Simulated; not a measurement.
## Phonons of CmSe2 (UAs2-type structure)

Method: PBEsol, scalar-relativistic; collinear spin; PAW, 420 eV, Gaussian smearing of 0.15 eV. The datasets are the program's generated set soft_2.

```cif
data_structure
_symmetry_space_group_name_H-M 'P 1'
_symmetry_Int_Tables_number 1
_cell_length_a 4.0486
_cell_length_b 4.0486
_cell_length_c 8.3101
_cell_angle_alpha 90.000
_cell_angle_beta 90.000
_cell_angle_gamma 90.000
_cell_volume 136.21
loop_
_atom_site_label
_atom_site_type_symbol
_atom_site_fract_x
_atom_site_fract_y
_atom_site_fract_z
_atom_site_occupancy
Cm1 Cm 0.50000 0.00000 0.27363 1
Cm2 Cm 0.00000 0.50000 0.72637 1
Se1 Se 0.50000 0.00000 0.63233 1
Se2 Se 0.00000 0.50000 0.36767 1
Se3 Se 0.00000 0.00000 0.00000 1
Se4 Se 0.50000 0.50000 0.00000 1
```

The start was a prototype's sites filled with these elements; the Crystallography Open Database holds the compound in this structure.

Moments typed, the run going on from the state of an earlier one (μB, in the order of the atoms): 7.33, 7.33, 0.0, 0.0, 0.0, 0.0.

The spin moment ends at 13.86 μB for each cell as shown.

Force constants come from finite displacements in a 2×2×1 supercell (the unit cell's 8×8×4 k-mesh, folded to it); the long-range dipole term is not included. Masses typed (u): Cm 247.0. Points in reciprocal vectors of this cell: Γ = (0.000, 0.000, 0.000), X = (0.000, 0.500, 0.000), M = (0.500, 0.500, 0.000), Z = (0.000, 0.000, 0.500), R = (0.000, 0.500, 0.500), A = (0.500, 0.500, 0.500).

The supercell isn't repeated along every axis, so wave vectors with a part along such an axis can't be had from it and are left out, and thermodynamic sums miss that dispersion.

Frequencies at the named points (cm⁻¹, imaginary ones negative):
```tsv
point	ω (cm⁻¹)
Γ	0 0 0 55 55 91 91 101 130 130 130 148 148 149 155 176 205 205
X	-47 -47 55 55 81 81 104 104 113 113 136 136 139 139 145 145 170 170
M	71 71 72 72 81 81 106 106 127 127 143 143 157 157 161 161 192 192
```

Q: Is the structure dynamically stable along this path, and where does the spectrum end?

A: No: a branch is imaginary, down to 69i cm⁻¹ between Γ and X. The highest frequency is 205 cm⁻¹, at Γ. Points that don't fit the supercell are interpolated.

The compound is known in this structure, so the unstable mode may be the calculation's: soft modes are sensitive to the volume, the k-mesh, the supercell and spin–orbit coupling, and real crystals can be held by temperature.

The crystal is a metal or nearly so; low and unstable modes depend on mesh and smearing.

It ran for 31 min on 4 threads of Arm Neoverse V1 (shared host), peak memory 6.6 GiB.

Without a U the 5f levels of Cm lie too near the Fermi level, so their share of the states there, and what hangs on it, is overstated. For elements this heavy, spin–orbit coupling would shift levels and gaps; it isn't included here. Site moments are of spin, integrated over atomic spheres. No antiparallel order was tried.
